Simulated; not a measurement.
# Screened interactions in CrO2 (1T sheet)

How strongly is the local Coulomb interaction screened in CrO2 (1T sheet)?

Program: an electronic-structure code. Level of theory: non-magnetic PBE, then constrained RPA, plane waves, PAW. Results are calculated unless marked as measured.

## Step 1: Set-up

The cell holds 3 atoms: 1 Cr and 2 O. Its edges and angles: a = 2.748 Å, b = 2.748 Å, c = 28.557 Å, α = 90.0°, β = 90.0°, γ = 120.0°. Vacuum lies along c.

The structure was relaxed with PBE. The structure was generated from a model, not taken from a measurement. The runs that relaxed it are not among those shown. The program's search for lower electronic states was switched off, so nothing shows that the state found is the lowest. The default PAW set here is soft_2. Its files were made with PBE. The Coulomb interaction is cut off across the vacuum.

## Step 2: PBE bands and orbital weights

This step: DFT, PBE, plane waves, PAW.

input.yaml

```yaml
crystal:
  lattice:
    - [0.0, 1.94305271, 1.94305271]
    - [1.94305271, -1.94305271, 0.0]
    - [16.48760825, 16.48760825, -16.48760825]
  atoms:
    - { symbol: Cr, position: [0.0, 0.0, 0.3217853089] }
    - { symbol: O, position: [0.3333333333, 0.6666666667, 0.3590093005] }
    - { symbol: O, position: [0.6666666667, 0.3333333333, 0.2845613174] }
  periodic: [true, true, false]
kpoints:
  mp_grid: { grid: [12, 12, 1] }
  band_path:
    path:
      - [0.0, 0.0, 0.0]
      - [0.5, 0.0, 0.0]
      - [0.33333333, 0.33333333, 0.0]
      - [0.0, 0.0, 0.0]
    npoints: 10
hamiltonian:
  xc: pbe
scf:
  occupations: { method: gaussian, width: 0.08 }
  n_extra_bands: 19
  max_iter: 150
  lower_state_search: "off"
output:
  eigenvalues: true
  forces: true
  stress: true
  fatbands: true
  write_density: true
  write_potential: true
  elf: true
  volumetric_format: npy
```

Launch:

```
$ dft run input.yaml --threads 4 --pin off --max-ram 14745MiB --backend cpu --events-out ev --progress --plain --runs-dir out
```

Numbers of over 12 decimals in the logs are rounded to 6 here.

Output:

```text
scf.n_extra_bands = 19 over 13 filled bands (N_el = 26.0): the run solves 32 bands
Engine: dft, aarch64-unknown-linux-gnu
Pseudopotentials: kind: paw
Pseudopotential: Cr, paw, valence charge 14, recommended cutoff 420 eV (normal), Cr.paw
Pseudopotential: O, paw, valence charge 6, recommended cutoff 420 eV (normal), O.paw
Functional definition: PBE
  parameter kappa = 0.804
  parameter beta = 0.066725
  exchange = pbe_x(kappa = kappa, mu = beta*pi^2/3)
  correlation = pbe_c(beta = beta)
Crystal: 3 atoms, lattice volume = 186.745 Å³
Basis set: ecut = 420 eV, 3665 PW (Γ), exchange–correlation on 40×40×384 points (8 copies of the dense FFT grid, shifted against one another)
Bands: 32, of which v1, the nominal top of the filled ones, is band 13 counted from 1 (12 counted from 0)
Symmetry: 12 space group operations
Space group: P-3m1 (ITA 164), of the structure as read, at distance tolerance 5.7e-5 Å
k-points: 19 of 144
Non-local potential: Cr, projectors of the file, l = 0: 3, l = 1: 2, l = 2: 3, l = 3: 1
Non-local potential: O, projectors of the file, l = 0: 2, l = 1: 2, l = 2: 1
PAW form: soft (Blöchl's): semilocal exchange-correlation on the pseudo side does not see the compensation charge
PAW one-centre angular grid: Cr, 590 points (default); XC on 64 Gauss nodes
PAW one-centre angular grid: O, 110 points (default); XC on 64 Gauss nodes
Initial density: superposition of atomic densities (neutral atoms: chi_scale 0, normalization atom), corrected by the library's trained network
Initial wavefunctions: pseudopotential atomic-orbital guess
Functional: x = pbe(κ = 0.804, μ = 0.219515), c = pbe(β = 0.066725)
SCF iter   1: F=—  HF=-4512.374724 eV  |F-HF|=—  |Δ(HF+E_count)|=         —  Δρ=5.48e-3  dr2=2.73e-2  ethr=1.77e-3  ⟨swp⟩=10.2  Hψ=4436  notcnv=0  defer=139
preconditioner: auto → LDOS  [metal: Δε(μ)=0.066 eV  Ē_g=18.011 eV  σ=0.080 eV  W_gap=0.38  n_scr=16 (ndim 8)  ℏωp=11.5 eV  f_vac=0.824  D(μ)=3.20/eV (n_scr^D=16)  β→1.0]
SCF iter   2: F=—  HF=-4512.379582 eV  |F-HF|=—  |Δ(HF+E_count)|=   4.86e-3  Δρ=5.49e-3  dr2=2.49e-2  ethr=1.05e-4  ⟨swp⟩=3.5  Hψ=1362  notcnv=0  defer=246
SCF iter   3: F=—  HF=-4512.369210 eV  |F-HF|=—  |Δ(HF+E_count)|=   1.04e-2  Δρ=4.44e-4  dr2=1.24e-4  ethr=9.57e-5  ⟨swp⟩=2.4  Hψ=638  notcnv=0  defer=246
SCF iter   4: F=—  HF=-4512.369216 eV  |F-HF|=—  |Δ(HF+E_count)|=   5.44e-6  Δρ=6.70e-5  dr2=3.55e-6  ethr=4.76e-7  ⟨swp⟩=3.9  Hψ=833  notcnv=0  defer=246
SCF iter   5: F=—  HF=-4512.369310 eV  |F-HF|=—  |Δ(HF+E_count)|=   9.47e-5  Δρ=1.95e-5  dr2=4.19e-7  ethr=1.37e-8  ⟨swp⟩=3.5  Hψ=938  notcnv=0  defer=246
SCF iter   6: F=-4512.369312 eV  HF=-4512.369312 eV  |F-HF|=2.07e-8  |Δ(HF+E_count)|=   1.31e-6  Δρ=6.47e-6  dr2=6.43e-8  ethr=3.85e-10  ⟨swp⟩=33.4  Hψ=8329  notcnv=0
SCF 1 converged in 6 iterations: F = -4512.369312 eV  dr2 = 6.43e-8
  greatest PAW one-centre occupation: 1.000 electrons in one spin orbital (limit 2), on the Cr atom at site 0 (counted from 0), in its partial waves of l = 0
NSCF: frozen V_eff on 31 k-points
WARN: The output density's exchange-correlation potential varies sharply where the density is thin. Do not read a vacuum level from v_tot or v_xc, or from such a field of the output density. On a cell that repeats whose density bears no net charge and no dipole along the vacuum's axis use v_es (v_loc + v_h of the components); under efield.dipole_correction with no amplitude use v_es + v_field, which holds any externa [...]
SCF converged after 6 iterations
Free energy (F): -4512.369312 eV
Harris-Foulkes:  -4512.369312 eV  (|F-HF|=2.07e-8)
Internal energy: -4512.359706 eV  (E = F + TS)
E sigma→0 (E₀):  -4512.364509 eV
Entropy (-TS):   -0.009605 eV (-3.202 meV/atom)
Fermi energy:    -7.023822 eV
--- Per-component energies (eV) ---
  E_band       = -724.210634
  E_kinetic    = 688.765596
  E_local      = -59753.808394  (includes V_loc(G=0)·N_el)
  E_nonlocal   = 172.019015
  E_hartree    = 29419.146250
  E_xc         = -286.265846
  E_vxc        = -365.208939  (∫ρ·V_xc dr)
  E_paw        = -1507.149521  (= ΣΔE_a)
  E_vpaw       = -304.254483  (= ΣTr[D̂ρ^β])
  E_aug_tail   = 0.005395  (compensation charges beyond the density's cutoff)
  E_ewald      = 26754.927799
  E_smearing   = -0.009605  (= −TS)
  E_closure    = -0.000000  (closes the sum)
  Σ components = -4512.369312   (vs F -4512.369312, Δ=0.00e0)
--- Forces (eV/Å), atoms counted from 1 ---
  atom   1  Cr    -0.00000000     0.00000000     0.00000000
  atom   2  O      0.00969881     0.00969881    -0.00969881
  atom   3  O     -0.00969881    -0.00969881     0.00969881
  max |Σ_I F_I| component: 1.91e-17 eV/Å
--- 2D stress c σ (N/m, compression-positive) ---
       -0.054623       0.027311      -0.027311
        0.027311      -0.054623      -0.027311
       -0.027311      -0.027311      -0.054623
  P = ½ c Tr σ = -0.0819 N/m
--- Band table (eV; the first three rows and the last of 19) ---
  k-point 0: bands = [... 9 lower, -9.8092, -8.9196, -8.9196, -7.7347, -7.7347, -6.1815, -3.6793, -3.6793, ... 15 higher]
  k-point 1: bands = [... 9 lower, -9.6259, -9.4638, -9.2208, -7.5544, -7.4507, -6.1621, -3.8696, -3.7056, ... 15 higher]
  k-point 2: bands = [... 9 lower, -10.5798, -9.7089, -9.2741, -7.4158, -7.0175, -6.1149, -4.2256, -3.7512, ... 15 higher]
  k-point 18: bands = [... 9 lower, -11.0509, -11.0509, -10.6463, -6.9804, -6.4105, -6.4105, -3.8421, -3.8421, ... 15 higher]
  ° read free of the cell's end (the report's vacuum.weakly_bound_levels)
```

Run time: 3.6 s. Hardware: 4 threads of Arm Neoverse V2, shared host; peak memory 0.52 GiB; 13 s of CPU time.

The column dr2 measures how far the density is from self-consistency, as an energy; F and HF (Harris–Foulkes) agree once it is small.

Electronic bands along the path, in eV, zero at the Fermi level:

| point | band 10 | band 11 | band 12 | band 13 | band 14 | band 15 | band 16 | band 17 |
| --- | --- | --- | --- | --- | --- | --- | --- | --- |
| Γ | -2.79 | -1.90 | -1.90 | -0.71 | -0.71 | 0.84 | 3.34 | 3.34 |
| halfway | -4.65 | -3.04 | -2.22 | -0.40 | 0.28 | 0.94 | 2.69 | 3.28 |
| M | -4.59 | -3.01 | -3.00 | -0.67 | 0.28 | 0.90 | 3.44 | 3.50 |
| halfway | -4.46 | -3.94 | -3.16 | -0.19 | 0.41 | 0.75 | 3.21 | 3.39 |
| K | -4.03 | -4.03 | -3.62 | 0.04 | 0.61 | 0.61 | 3.18 | 3.18 |
| halfway | -4.30 | -3.82 | -2.26 | -0.09 | 0.26 | 0.91 | 2.94 | 2.98 |
| Γ | -2.79 | -1.90 | -1.90 | -0.71 | -0.71 | 0.84 | 3.34 | 3.34 |

Of the projections kept (Cr 3d, O 2p), the largest for each band there; the rest of the weight can lie on other orbitals:

| point | band 10 | band 11 | band 12 | band 13 | band 14 | band 15 | band 16 | band 17 |
| --- | --- | --- | --- | --- | --- | --- | --- | --- |
| Γ | O 2p 0.99 | O 2p 0.99 | O 2p 0.99 | Cr 3d 0.98 | Cr 3d 0.98 | Cr 3d 0.57 | Cr 3d 0.53 | Cr 3d 0.53 |
| M | O 2p 0.60 | O 2p 0.97 | O 2p 0.97 | Cr 3d 0.75 | Cr 3d 1.00 | Cr 3d 0.78 | Cr 3d 0.57 | Cr 3d 0.57 |
| K | O 2p 0.68 | O 2p 0.68 | O 2p 0.97 | Cr 3d 0.93 | Cr 3d 0.69 | Cr 3d 0.69 | Cr 3d 0.60 | Cr 3d 0.60 |
| Γ | O 2p 0.99 | O 2p 0.99 | O 2p 0.99 | Cr 3d 0.98 | Cr 3d 0.98 | Cr 3d 0.57 | Cr 3d 0.53 | Cr 3d 0.53 |

Electrostatic potential energy in the ca plane at fractional y = 0.000, with atoms of Cr within 0.2 Å of it. With pseudopotentials it is smooth inside the atoms' cores, unlike the true potential.

Values in eV, 5 rows by 16 columns, each cell a mean:
```
  0   0   0   0   0   0  -1  -9 -41 -24  -2   0   0   0   0   0
  0   0   0   0   0   0  -1  -6 -20 -11  -2   0   0   0   0   0
  0   0   0   0   0   0  -1  -6 -10  -8  -2   0   0   0   0   0
  0   0   0   0   0   0  -1  -6 -30 -15  -2   0   0   0   0   0
  0   0   0   0   0   0  -1 -11 -43 -27  -2   0   0   0   0   0
```
Columns run along c (16.0 Å, from fractional 0.02 to 0.58 of the cell; values clipped at the 3rd and 97th percentile), rows up along a (2.7 Å). Atoms in or near the plane, at fractional coordinates: Cr at (0.32, 0.00).

Valence density in the ca plane at fractional y = 0.000, with atoms of Cr within 0.2 Å of it. It is the smooth field of the valence electrons, not physical close to the nuclei.

Ten steps, logarithmic in the rise over the least value, from '0' (0 e/Å³) to '9' (18 e/Å³), each cell a mean:
```
00000000000000000000137996210000000000000000
00000000000000000001124664210000000000000000
00000000000000000001222332221000000000000000
00000000000000000002332222331000000000000000
00000000000000000001232222321000000000000000
00000000000000000001223443221000000000000000
00000000000000000000126885210000000000000000
00000000000000000000137997310000000000000000
```
Columns run along c (16.0 Å, from fractional 0.02 to 0.58 of the cell), rows up along a (2.7 Å). Atoms in or near the plane, at fractional coordinates: Cr at (0.32, 0.00).

## Step 3: Constrained RPA: Cr t2g, bands v1 to c2, 6×6×1 mesh, medium accuracy

Constrained RPA screens the interaction with every transition except those inside the target bands, which a later many-body model would treat itself.

This step: constrained RPA on PBE, plane waves, PAW.

input.yaml, the sections that differ from step 2:

```yaml
kpoints:
  mp_grid: { grid: [12, 12, 1] }
output:
  crpa:
    kmesh: [6, 6, 1]
    target_bands: [v1, c2]
    projections: [{ species: Cr, l: d, shell: 3, orbitals: [dxz, dyz, dxy] }]
  local_orbitals:
    kmesh: [12, 12, 1]
    orbitals: [{ species: Cr, l: d, shell: 3, orbitals: [dxz, dyz, dxy] }]
    window: { bands: [v1, c2] }
    seedname: lo
# crystal, hamiltonian, scf: as in step 2
```

Output:

```text
[...]
Crystal: 3 atoms, lattice volume = 186.745 Å³
Basis set: ecut = 420 eV, 3665 PW (Γ)
Bands: 32, of which v1, the nominal top of the filled ones, is band 13 counted from 1 (12 counted from 0)
Symmetry: 12 space group operations
[...]
k-points: 19 of 144
[...]
SCF iter   1: F=—  HF=-4512.374806 eV  |F-HF|=—  |Δ(HF+E_count)|=         —  Δρ=5.48e-3  dr2=2.73e-2  ethr=1.77e-3  ⟨swp⟩=10.2  Hψ=4435  notcnv=0  defer=139
[...]
SCF iter   6: F=-4512.369368 eV  HF=-4512.369368 eV  |F-HF|=6.26e-8  |Δ(HF+E_count)|=   9.48e-7  Δρ=6.43e-6  dr2=6.39e-8  ethr=3.85e-10  ⟨swp⟩=21.4  Hψ=5923  notcnv=0
SCF 1 converged in 6 iterations: F = -4512.369368 eV  dr2 = 6.39e-8
[...]
NSCF: frozen V_eff on 22 k-points
[...]
cRPA screening: q 1/36
cRPA screening: q 2/36
cRPA screening: q 8/36 (q-point 3)
cRPA screening: q 14/36 (q-point 4)
cRPA screening: q 17/36 (q-point 8)
cRPA screening: q 23/36 (q-point 9)
cRPA screening: q 35/36 (q-point 15)
SCF converged after 6 iterations
Free energy (F): -4512.369368 eV
[...]
Internal energy: -4512.359763 eV  (E = F + TS)
E sigma→0 (E₀):  -4512.364565 eV
Entropy (-TS):   -0.009605 eV (-3.202 meV/atom)
Fermi energy:    -7.023694 eV
[...]
--- Band table (eV; the first three rows and the last of 19) ---
  k-point 0: bands = [... 9 lower, -9.8090, -8.9195, -8.9195, -7.7346, -7.7346, -6.1813, -3.6791, -3.6791, ... 15 higher]
  k-point 1: bands = [... 9 lower, -9.6258, -9.4636, -9.2207, -7.5542, -7.4506, -6.1619, -3.8695, -3.7055, ... 15 higher]
  k-point 2: bands = [... 9 lower, -10.5797, -9.7087, -9.2739, -7.4157, -7.0174, -6.1148, -4.2255, -3.7511, ... 15 higher]
  k-point 18: bands = [... 9 lower, -11.0508, -11.0508, -10.6461, -6.9803, -6.4104, -6.4104, -3.8420, -3.8420, ... 15 higher]
  the weakly bound empty levels are not read free of the cell's end (no_gap_told)
--- cRPA (band scheme, projected local orbitals): target bands 13..15 (1-based), 3 Wannier function(s), 6×6×1 mesh, 30 bands' worth read of 35 solved, ecut_chi 136.0 eV, v(q+G=0) probe_charge, pair densities all_electron ---
  bands read: the sum over 30 bands ends inside a degenerate multiplet in 2 slots, whose members it reads at an even weight; the widest, k=14: bands 30 to 31 (counted from 1) at 1/2 each
  χ-basis size per q: N_G = 662..709
  window electrons = 2.0000, filled by tetrahedron_uncorrected; constrained ε̄⁻¹(q = 0, 0) head = 0.664420; min gauge Gram eig = 0.5730
  Kanamori averages over each shell's own Wannier functions (sites counted from 0, functions from 1):
    Site 0, 3D, 3 of 5 d orbitals (Wannier functions 1, 2, 3; wannier90's mr 2, 3, 5):
      screened: U = 3.9734 eV, U' = 3.1023 eV, J = 0.4154 eV
      screened, to within: U = 1.3e-2 eV, U' = 1.3e-2 eV, J = 7.8e-4 eV
      bare: V = 16.7774 eV, V' = 15.5399 eV, J = 0.5741 eV
  Hermiticity witness max|P − P†| over intra, direct and exchange elements: 1.24e-14 eV (screened), 3.74e-17 eV (bare)
  Reality witness max|Im| over intra, direct and exchange elements: 9.39e-17 eV (screened), 6.98e-17 eV (bare)
```

Wall time 32 s (4 threads); peak memory 1.3 GiB.

Numbers from this step:

| Item | Value |
| --- | --- |
| U | 3.973 eV |
| U prime (inter-orbital) | 3.102 eV |
| J | 0.4154 eV |
| bare V | 16.78 eV |
| bare J | 0.5741 eV |
| stated bound on U | 0.01267 eV |
| U over bare V | 0.2368 |
| electrons in the window | 2.000 |
| head of the constrained inverse dielectric matrix | 0.6644 |
| least eigenvalue of the projection's overlap | 0.5730 |
| target functions | 3 |
| bands in the sums | 30 |
| r.m.s. miss of the model bands | 0.001887 eV |
| width of the target bands | 1.651 eV |
| weight of the projected orbitals in the window | 0.7669 |

On the Cr t2g shell, screening brings the on-site interaction from 16.8 eV down to U = 3.97 eV.

Kanamori averages over each shell's functions. Crpa shells, by row:

| site | element | shell | orbitals | U (eV) | U' (eV) | J (eV) | bare V (eV) | bare V' (eV) | bare J (eV) | bound on U (eV) |
| --- | --- | --- | --- | --- | --- | --- | --- | --- | --- | --- |
| 1 | Cr | 3D | 3 | 3.973 | 3.102 | 0.4154 | 16.78 | 15.54 | 0.5741 | 0.01267 |

Density-density elements U_iijj, eV. U matrix, by row:

| orbital | Cr1 dxz | Cr1 dyz | Cr1 dxy |
| --- | --- | --- | --- |
| Cr1 dxz | 3.973 | 3.102 | 3.102 |
| Cr1 dyz | 3.102 | 3.973 | 3.102 |
| Cr1 dxy | 3.102 | 3.102 | 3.973 |

Exchange elements U_ijji, eV. J matrix, by row:

| orbital | Cr1 dxz | Cr1 dyz | Cr1 dxy |
| --- | --- | --- | --- |
| Cr1 dxz | - | 0.415 | 0.415 |
| Cr1 dyz | 0.415 | - | 0.415 |
| Cr1 dxy | 0.415 | 0.415 | - |

Projected local orbitals of the target window. Electronic bands along the path, in eV, zero at the Fermi level; # counts the bands kept:

| point | #1 | #2 | #3 |
| --- | --- | --- | --- |
| Γ | -0.71 | -0.71 | 0.84 |
| halfway | -0.40 | 0.28 | 0.94 |
| M | -0.67 | 0.28 | 0.90 |
| halfway | -0.19 | 0.41 | 0.75 |
| K | 0.04 | 0.61 | 0.61 |
| halfway | -0.09 | 0.26 | 0.91 |
| Γ | -0.71 | -0.71 | 0.84 |

The same for Kohn-Sham, solved directly:

| point | #1 | #2 | #3 |
| --- | --- | --- | --- |
| Γ | -0.71 | -0.71 | 0.84 |
| M | -0.67 | 0.28 | 0.90 |
| K | 0.04 | 0.61 | 0.61 |
| Γ | -0.71 | -0.71 | 0.84 |

The first set of electronic bands as a text plot (rows in eV):

```
    0.9 |     *****************                     *********
    0.8 |*****                 ***                           ****
    0.8 |                         **              **
    0.7 |                           **
    0.6 |                             *******  ***
    0.6 |                             ***  ****
    0.5 |                           **         ***
    0.4 |                          *
    0.4 |           ******      ***               **
    0.3 |         **      ******                    **
    0.2 |
    0.1 |       **
    0.1 |                                  ****       ***
    0.0 |                            ******    ***
   -0.1 |     **                    *             **     **
   -0.1 |                                           *****
   -0.2 |                          *                     **
   -0.3 |
   -0.3 |   **                    *                        **
   -0.4 |     ******            **
   -0.5 |   **      **
   -0.5 |             **       *                             ***
   -0.6 | **            ****  *                              ***
   -0.7 |*                  **                                  *
         Γ                   M           K                      Γ
```

Onsite levels, by row:

| orbital | level less Fermi level (eV) |
| --- | --- |
| Cr1 dxz | 0.2818 |
| Cr1 dyz | 0.2818 |
| Cr1 dxy | 0.2818 |

Largest distinct elements between sites. Hoppings, by row:

| from | to | cell | distance (Å) | t (eV) |
| --- | --- | --- | --- | --- |
| Cr1 dyz | Cr1 dyz | -1 0 0 | 2.748 | -0.2195 |
| Cr1 dxy | Cr1 dxz | -1 0 0 | 2.748 | -0.1482 |
| Cr1 dxy | Cr1 dxy | 0 2 0 | 5.496 | -0.0821 |
| Cr1 dxz | Cr1 dxz | 0 -1 0 | 2.748 | 0.0654 |
| Cr1 dxz | Cr1 dxy | 0 -1 0 | 2.748 | -0.0271 |
| Cr1 dxy | Cr1 dxz | 1 2 0 | 4.759 | 0.0185 |
| Cr1 dxz | Cr1 dxz | -3 -3 0 | 8.244 | -0.0142 |
| Cr1 dxy | Cr1 dxz | -1 2 0 | 7.27 | -0.0125 |
| Cr1 dyz | Cr1 dxy | 2 2 0 | 5.496 | 0.0081 |
| Cr1 dyz | Cr1 dxz | 2 0 0 | 5.496 | 0.007 |
| Cr1 dxz | Cr1 dxz | -4 -4 0 | 10.99 | -0.0068 |
| Cr1 dxy | Cr1 dxy | 1 -1 0 | 4.759 | -0.0052 |

(Part 1 of 3 ends here.)

[Paths, hosts, dates, memory and timing lines, banners, echoed tables and standing remarks are left out of the program output.]

[Logs are printed without paths, hosts, clocks, repeated set-up lines and the standing remarks that a program may print on its own settings, such as how far it seeks lower states.]

[Runs of the session that timed out or met a known fault of the program may be left out.]

[Hosts, paths, dates, database ids (printed as entryN), source tags and the programs' standing remarks are cut or masked in the printed files.]
